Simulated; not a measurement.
# A two-dimensional sheet of HfSeS of the 1H type: a line through an energy map

One line of a two-coordinate grid on a two-dimensional sheet of HfSeS of the 1H type (3 atoms in the cell): thickness: height of S2 above Se3, all heights scaled alike is varied, at lattice constant a of the sheet (both vectors scaled alike) = 3.434 Å.

Method: DFT PBE+D3(BJ), scalar-relativistic, plane waves, PAW.

18 further runs of the same task are left out: 18 set aside as unsound or not needed.

## (1) The system as given

Symmetry: P3m1, No. 156, trigonal system. The conventional cell has a = 3.434 Å, b = 3.434 Å, c = 32.000 Å, α = 90.00°, β = 90.00°, γ = 120.00°. Hf (site symmetry 3m) is surrounded by 3 S at 2.42 Å and 3 Se at 2.55 Å. Around S (site symmetry 3m) lie 3 Hf at 2.42 Å. Around Se (site symmetry 3m) lie 3 Hf at 2.55 Å.

As a file:

```xyz
3
Lattice="3.4340 0.0000 0.0000 -1.7170 2.9739 0.0000 0.0000 0.0000 32.0000" Properties=species:S:1:pos:R:3 pbc="T T T"
Hf    0.0000    0.0000   16.0682
S     0.0000    1.9826   17.4594
Se    0.0000    1.9826   14.4634
```

This is the geometry of the first run shown, built on a cell relaxed beforehand with the same method.

## (2) The scan

Atoms count from 1 in the order of the input.

The lattice constant and the thickness of a sheet are varied, nothing relaxed.

- lattice constant a of the sheet (both vectors scaled alike): 7 values from 3.362 to 3.791 Å
- thickness: height of S2 above Se3, all heights scaled alike: 7 values from 2.996 to 3.503 Å

Nothing else is relaxed. Points are written as (first, second).

## (3) Grid point (3.434 Å, 2.996 Å)

The sheet is isolated along c: the input cuts the Coulomb interaction between periodic copies.

Input file input.yaml:

```yaml
crystal:
  lattice:
    - [3.434, 0.0, 0.0]
    - [-1.717, 2.9739312366, 0.0]
    - [0.0, 0.0, 32.0]
  atoms:
    - { symbol: Hf, position: [0.0, 0.0, 0.5021323478] }
    - { symbol: S, position: [0.3333333333, 0.6666666667, 0.5456051229] }
    - { symbol: Se, position: [0.3333333333, 0.6666666667, 0.4519801229] }
  periodic: [true, true, false]
basis:
  ecutwfc: 420
kpoints:
  mp_grid: { grid: [9, 9, 1] }
hamiltonian:
  xc: pbe
  dispersion: d3bj
scf:
  occupations: { method: gaussian, width: 0.02 }
output:
  forces: true
  stress: true
  eigenvalues: true
```

Run with:

```console
$ dft run input.yaml --threads 1 --pin off --max-ram 3072MiB --backend cpu --events-out ev --progress --plain --runs-dir out
```

Log, cut to the lines that bear on the results:

```text
Warning: RAYON_NUM_THREADS=1 ignored (pool sized by the plan → 1); use --threads N
[...]
Pseudopotentials: kind: paw
Pseudopotential: Hf, paw, valence charge 26, recommended cutoff 420 eV (normal), Hf.paw
Pseudopotential: S, paw, valence charge 6, recommended cutoff 420 eV (normal), S.paw
Pseudopotential: Se, paw, valence charge 16, recommended cutoff 420 eV (normal), Se.paw
Functional definition: PBE
[...]
Crystal: 3 atoms, lattice volume = 326.799 Å³
Basis set: ecut = 420 eV, 6347 PW (Γ), exchange–correlation on 48×48×432 points (8 copies of the dense FFT grid, shifted against one another)
Bands: 29, of which v1, the nominal top of the filled ones, is band 24 counted from 1 (23 counted from 0)
Symmetry: 6 space group operations
Space group: P3m1 (ITA 156), of the structure as read, at distance tolerance 6.9e-5 Å
k-points: 12 of 81 (time reversal used)
[...]
SCF iter   1: F=—  HF=-22096.432725 eV  |F-HF|=—  |Δ(HF+E_count)|=         —  Δρ=2.64e-3  dr2=1.35e-1  ethr=1.77e-3  ⟨swp⟩=14.8  Hψ=2523  notcnv=0
[...]
SCF iter   9: F=-22096.421796 eV  HF=-22096.421796 eV  |F-HF|=1.01e-8  |Δ(HF+E_count)|=   4.76e-8  Δρ=2.02e-6  dr2=1.25e-8  ethr=2.08e-10  ⟨swp⟩=18.0  Hψ=2400  notcnv=0
[...]
SCF converged after 9 iterations
Free energy (F): -22096.421796 eV
[...]
E sigma→0 (E₀):  -22096.421796 eV
Fermi energy:    -5.974826 eV
[...]
--- Forces (eV/Å), atoms counted from 1 ---
  atom   1  Hf    -0.00000000     0.00000000     0.28043097
  atom   2  S      0.00000000     0.00000000     2.88173488
  atom   3  Se    -0.00000000     0.00000000    -3.16212733
[...]
--- 2D stress c σ (N/m, compression-positive) ---
       10.462891       0.000000       0.000000
        0.000000      10.462891       0.000000
        0.000000       0.000000       0.000000
  P = ½ c Tr σ = 10.4629 N/m
--- Band table (eV; the first three rows and the last of 12) ---
[...]
  ° read free of the cell's end (the report's vacuum.weakly_bound_levels)
```

Wall time 15 s (1 thread of Arm Neoverse V1, shared host); peak memory 0.49 GiB.

From the log: gap on the mesh 0.75 eV; ionisation potential 6.24 eV (top face), 6.46 eV (bottom face); electron affinity 5.49 eV (top face), 5.71 eV (bottom face).

## (4) Grid point (3.434 Å, 3.165 Å)

Input file input.yaml:

```yaml
crystal:
  lattice:
    - [3.434, 0.0, 0.0]
    - [-1.717, 2.9739312366, 0.0]
    - [0.0, 0.0, 32.0]
  atoms:
    - { symbol: Hf, position: [0.0, 0.0, 0.5023207368] }
    - { symbol: S, position: [0.3333333333, 0.6666666667, 0.5482457479] }
    - { symbol: Se, position: [0.3333333333, 0.6666666667, 0.4493394979] }
  periodic: [true, true, false]
basis:
  ecutwfc: 420
kpoints:
  mp_grid: { grid: [9, 9, 1] }
hamiltonian:
  xc: pbe
  dispersion: d3bj
scf:
  occupations: { method: gaussian, width: 0.02 }
output:
  forces: true
  stress: true
  eigenvalues: true
```

Run with:

```console
$ dft run input.yaml --threads 1 --pin off --max-ram 3072MiB --backend cpu --events-out ev --progress --plain --runs-dir out
```

Log, cut to the lines that bear on the results:

```text
Warning: RAYON_NUM_THREADS=1 ignored (pool sized by the plan → 1); use --threads N
[...]
Pseudopotentials: kind: paw
Pseudopotential: Hf, paw, valence charge 26, recommended cutoff 420 eV (normal), Hf.paw
Pseudopotential: S, paw, valence charge 6, recommended cutoff 420 eV (normal), S.paw
Pseudopotential: Se, paw, valence charge 16, recommended cutoff 420 eV (normal), Se.paw
Functional definition: PBE
[...]
Crystal: 3 atoms, lattice volume = 326.799 Å³
Basis set: ecut = 420 eV, 6347 PW (Γ), exchange–correlation on 48×48×432 points (8 copies of the dense FFT grid, shifted against one another)
Bands: 29, of which v1, the nominal top of the filled ones, is band 24 counted from 1 (23 counted from 0)
Symmetry: 6 space group operations
Space group: P3m1 (ITA 156), of the structure as read, at distance tolerance 6.9e-5 Å
k-points: 12 of 81 (time reversal used)
[...]
SCF iter   1: F=—  HF=-22096.803339 eV  |F-HF|=—  |Δ(HF+E_count)|=         —  Δρ=2.66e-3  dr2=2.18e-1  ethr=1.77e-3  ⟨swp⟩=14.8  Hψ=2531  notcnv=0
[...]
SCF iter   9: F=-22096.788113 eV  HF=-22096.788113 eV  |F-HF|=3.22e-8  |Δ(HF+E_count)|=   2.33e-8  Δρ=2.75e-6  dr2=1.88e-8  ethr=2.08e-10  ⟨swp⟩=17.6  Hψ=2420  notcnv=0
[...]
SCF converged after 9 iterations
Free energy (F): -22096.788113 eV
[...]
E sigma→0 (E₀):  -22096.788113 eV
Fermi energy:    -5.944086 eV
[...]
--- Forces (eV/Å), atoms counted from 1 ---
  atom   1  Hf    -0.00000000     0.00000000     0.01566572
  atom   2  S      0.00000000     0.00000000     1.34173065
  atom   3  Se    -0.00000000     0.00000000    -1.35734004
[...]
--- 2D stress c σ (N/m, compression-positive) ---
        7.572643       0.000000       0.000000
       -0.000000       7.572643       0.000000
        0.000000       0.000000       0.000000
  P = ½ c Tr σ = 7.5726 N/m
--- Band table (eV; the first three rows and the last of 12) ---
[...]
```

Run time: 15 s. Hardware: 1 thread of Arm Neoverse V1, shared host; peak memory 0.49 GiB.

Read from this run: gap on the mesh 0.76 eV; ionisation potential 6.27 eV (top face), 6.38 eV (bottom face); electron affinity 5.51 eV (top face), 5.62 eV (bottom face).

## (5) The run at (3.434 Å, 3.249 Å)

Input file input.yaml:

```yaml
crystal:
  lattice:
    - [3.434, 0.0, 0.0]
    - [-1.717, 2.9739312366, 0.0]
    - [0.0, 0.0, 32.0]
  atoms:
    - { symbol: Hf, position: [0.0, 0.0, 0.502414374] }
    - { symbol: S, position: [0.3333333333, 0.6666666667, 0.5495582479] }
    - { symbol: Se, position: [0.3333333333, 0.6666666667, 0.4480269979] }
  periodic: [true, true, false]
basis:
  ecutwfc: 420
kpoints:
  mp_grid: { grid: [9, 9, 1] }
hamiltonian:
  xc: pbe
  dispersion: d3bj
scf:
  occupations: { method: gaussian, width: 0.02 }
output:
  forces: true
  stress: true
  eigenvalues: true
```

Run with:

```console
$ dft run input.yaml --threads 1 --pin off --max-ram 3072MiB --backend cpu --events-out ev --progress --plain --runs-dir out
```

Log, cut to the lines that bear on the results:

```text
Warning: RAYON_NUM_THREADS=1 ignored (pool sized by the plan → 1); use --threads N
[...]
Pseudopotentials: kind: paw
Pseudopotential: Hf, paw, valence charge 26, recommended cutoff 420 eV (normal), Hf.paw
Pseudopotential: S, paw, valence charge 6, recommended cutoff 420 eV (normal), S.paw
Pseudopotential: Se, paw, valence charge 16, recommended cutoff 420 eV (normal), Se.paw
Functional definition: PBE
[...]
Crystal: 3 atoms, lattice volume = 326.799 Å³
Basis set: ecut = 420 eV, 6347 PW (Γ), exchange–correlation on 48×48×432 points (8 copies of the dense FFT grid, shifted against one another)
Bands: 29, of which v1, the nominal top of the filled ones, is band 24 counted from 1 (23 counted from 0)
Symmetry: 6 space group operations
Space group: P3m1 (ITA 156), of the structure as read, at distance tolerance 6.9e-5 Å
k-points: 12 of 81 (time reversal used)
[...]
SCF iter   1: F=—  HF=-22096.888126 eV  |F-HF|=—  |Δ(HF+E_count)|=         —  Δρ=2.80e-3  dr2=2.69e-1  ethr=1.77e-3  ⟨swp⟩=15.0  Hψ=2519  notcnv=0
[...]
SCF iter   9: F=-22096.870169 eV  HF=-22096.870169 eV  |F-HF|=3.82e-8  |Δ(HF+E_count)|=   2.47e-7  Δρ=3.28e-6  dr2=5.30e-8  ethr=2.08e-10  ⟨swp⟩=15.4  Hψ=2679  notcnv=0
[...]
SCF converged after 9 iterations
Free energy (F): -22096.870169 eV
[...]
E sigma→0 (E₀):  -22096.870169 eV
Fermi energy:    -5.854764 eV
[...]
--- Forces (eV/Å), atoms counted from 1 ---
  atom   1  Hf    -0.00000000     0.00000000    -0.07064047
  atom   2  S      0.00000000     0.00000000     0.65201866
  atom   3  Se    -0.00000000     0.00000000    -0.58135431
[...]
--- 2D stress c σ (N/m, compression-positive) ---
        6.380373       0.000000       0.000000
       -0.000000       6.380373       0.000000
        0.000000       0.000000       0.000000
  P = ½ c Tr σ = 6.3804 N/m
--- Band table (eV; the first three rows and the last of 12) ---
[...]
```

Wall time 15 s (1 thread of Arm Neoverse V1, shared host); peak memory 0.49 GiB.

From the log: gap on the mesh 0.59 eV (a mesh can miss band crossings, so it may be none).

## (6) Point (3.434 Å, 3.334 Å)

Input file input.yaml:

```yaml
crystal:
  lattice:
    - [3.434, 0.0, 0.0]
    - [-1.717, 2.9739312366, 0.0]
    - [0.0, 0.0, 32.0]
  atoms:
    - { symbol: Hf, position: [0.0, 0.0, 0.5025091259] }
    - { symbol: S, position: [0.3333333333, 0.6666666667, 0.5508863729] }
    - { symbol: Se, position: [0.3333333333, 0.6666666667, 0.4466988729] }
  periodic: [true, true, false]
basis:
  ecutwfc: 420
kpoints:
  mp_grid: { grid: [9, 9, 1] }
hamiltonian:
  xc: pbe
  dispersion: d3bj
scf:
  occupations: { method: gaussian, width: 0.02 }
output:
  forces: true
  stress: true
  eigenvalues: true
```

Run with:

```console
$ dft run input.yaml --threads 1 --pin off --max-ram 3072MiB --backend cpu --events-out ev --progress --plain --runs-dir out
```

Log, cut to the lines that bear on the results:

```text
Warning: RAYON_NUM_THREADS=1 ignored (pool sized by the plan → 1); use --threads N
[...]
Pseudopotentials: kind: paw
Pseudopotential: Hf, paw, valence charge 26, recommended cutoff 420 eV (normal), Hf.paw
Pseudopotential: S, paw, valence charge 6, recommended cutoff 420 eV (normal), S.paw
Pseudopotential: Se, paw, valence charge 16, recommended cutoff 420 eV (normal), Se.paw
Functional definition: PBE
[...]
Crystal: 3 atoms, lattice volume = 326.799 Å³
Basis set: ecut = 420 eV, 6347 PW (Γ), exchange–correlation on 48×48×432 points (8 copies of the dense FFT grid, shifted against one another)
Bands: 29, of which v1, the nominal top of the filled ones, is band 24 counted from 1 (23 counted from 0)
Symmetry: 6 space group operations
Space group: P3m1 (ITA 156), of the structure as read, at distance tolerance 6.9e-5 Å
k-points: 12 of 81 (time reversal used)
[...]
SCF iter   1: F=—  HF=-22096.912822 eV  |F-HF|=—  |Δ(HF+E_count)|=         —  Δρ=2.95e-3  dr2=3.16e-1  ethr=1.77e-3  ⟨swp⟩=14.4  Hψ=2458  notcnv=0
[...]
SCF iter   9: F=-22096.892930 eV  HF=-22096.892930 eV  |F-HF|=1.07e-7  |Δ(HF+E_count)|=   2.07e-7  Δρ=4.30e-6  dr2=6.20e-8  ethr=2.08e-10  ⟨swp⟩=18.0  Hψ=2420  notcnv=0
[...]
SCF converged after 9 iterations
Free energy (F): -22096.892930 eV
[...]
E sigma→0 (E₀):  -22096.892930 eV
Fermi energy:    -5.770919 eV
[...]
--- Forces (eV/Å), atoms counted from 1 ---
  atom   1  Hf    -0.00000000     0.00000000    -0.13042824
  atom   2  S     -0.00000000     0.00000000     0.00140790
  atom   3  Se     0.00000000     0.00000000     0.12902751
[...]
--- 2D stress c σ (N/m, compression-positive) ---
        5.323061      -0.000000       0.000000
       -0.000000       5.323061       0.000000
        0.000000       0.000000       0.000000
  P = ½ c Tr σ = 5.3231 N/m
--- Band table (eV; the first three rows and the last of 12) ---
[...]
```

Wall time 14 s (1 thread of Arm Neoverse V1, shared host); peak memory 0.49 GiB.

This gives gap on the mesh 0.43 eV (a mesh can miss band crossings, so it may be none).

## (7) Grid point (3.434 Å, 3.503 Å)

Input file input.yaml:

```yaml
crystal:
  lattice:
    - [3.434, 0.0, 0.0]
    - [-1.717, 2.9739312366, 0.0]
    - [0.0, 0.0, 32.0]
  atoms:
    - { symbol: Hf, position: [0.0, 0.0, 0.5026975149] }
    - { symbol: S, position: [0.3333333333, 0.6666666667, 0.5535269979] }
    - { symbol: Se, position: [0.3333333333, 0.6666666667, 0.4440582479] }
  periodic: [true, true, false]
basis:
  ecutwfc: 420
kpoints:
  mp_grid: { grid: [9, 9, 1] }
hamiltonian:
  xc: pbe
  dispersion: d3bj
scf:
  occupations: { method: gaussian, width: 0.02 }
output:
  forces: true
  stress: true
  eigenvalues: true
```

Run with:

```console
$ dft run input.yaml --threads 1 --pin off --max-ram 3072MiB --backend cpu --events-out ev --progress --plain --runs-dir out
```

Log, cut to the lines that bear on the results:

```text
Warning: RAYON_NUM_THREADS=1 ignored (pool sized by the plan → 1); use --threads N
[...]
Pseudopotentials: kind: paw
Pseudopotential: Hf, paw, valence charge 26, recommended cutoff 420 eV (normal), Hf.paw
Pseudopotential: S, paw, valence charge 6, recommended cutoff 420 eV (normal), S.paw
Pseudopotential: Se, paw, valence charge 16, recommended cutoff 420 eV (normal), Se.paw
Functional definition: PBE
[...]
Crystal: 3 atoms, lattice volume = 326.799 Å³
Basis set: ecut = 420 eV, 6347 PW (Γ), exchange–correlation on 48×48×432 points (8 copies of the dense FFT grid, shifted against one another)
Bands: 29, of which v1, the nominal top of the filled ones, is band 24 counted from 1 (23 counted from 0)
Symmetry: 6 space group operations
Space group: P3m1 (ITA 156), of the structure as read, at distance tolerance 6.9e-5 Å
k-points: 12 of 81 (time reversal used)
[...]
SCF iter   1: F=—  HF=-22096.804479 eV  |F-HF|=—  |Δ(HF+E_count)|=         —  Δρ=3.37e-3  dr2=4.20e-1  ethr=1.77e-3  ⟨swp⟩=14.6  Hψ=2406  notcnv=0
[...]
SCF iter  10: F=-22096.778253 eV  HF=-22096.778253 eV  |F-HF|=6.74e-8  |Δ(HF+E_count)|=   5.45e-7  Δρ=3.78e-6  dr2=3.40e-8  ethr=2.08e-10  ⟨swp⟩=14.4  Hψ=2630  notcnv=0
[...]
SCF converged after 10 iterations
Free energy (F): -22096.778253 eV
[...]
E sigma→0 (E₀):  -22096.778251 eV
Entropy (-TS):   -0.000004 eV (-0.001 meV/atom)
Fermi energy:    -5.624165 eV
[...]
--- Forces (eV/Å), atoms counted from 1 ---
  atom   1  Hf    -0.00000000     0.00000000    -0.17170730
  atom   2  S     -0.00000000     0.00000000    -1.15895140
  atom   3  Se     0.00000000     0.00000000     1.33073704
[...]
--- 2D stress c σ (N/m, compression-positive) ---
        3.620583      -0.000000       0.000000
       -0.000000       3.620583       0.000000
        0.000000       0.000000       0.000000
  P = ½ c Tr σ = 3.6206 N/m
--- Band table (eV; the first three rows and the last of 12) ---
[...]
```

It took 14 s on 1 thread of Arm Neoverse V1, shared host; peak memory 0.49 GiB.

Read from this run: gap on the mesh 0.09 eV (a mesh can miss band crossings, so it may be none).

## (8) Results

```
thickness: height of S2 above Se3, all heights scaled alike (Å)  step  energy (meV/atom)  slope (meV/atom per Å)  band gap on the k-mesh (eV)
                                                          2.996     3                157                   −1011                         0.75
                                                          3.080     –                 85                    −720                         0.81
                                                          3.165     4                 35                    −450                         0.76
                                                          3.249     5                  8                    −205                         0.59
                                                          3.334     6                  0                      23                         0.43
                                                          3.418     –                 11                     228                         0.26
                                                          3.503     7                 38                     417                         0.09
```

Energies count from the lowest point of the line. Rows without a step come from runs not printed here or follow by symmetry. Slopes come from the forces (and the stress, where the cell changes), not from differences of energies.

The lowest point of the line is at 3.334 Å. A fit to energies and slopes at the lowest point and its two neighbours puts the minimum at 3.3251 Å, with a curvature of about 2600 meV/atom per Å². The highest point computed, at 2.996 Å, lies 157 meV/atom above the lowest. This is one cut through a surface in two coordinates; the map's lowest point lies off it. The gap on the mesh closes on part of the grid. These runs have no spin-orbit coupling; with Hf it would split and shift bands.

These are semilocal Kohn-Sham gaps, which aren't the measured quantity. Such gaps usually fall short of the measured ones.
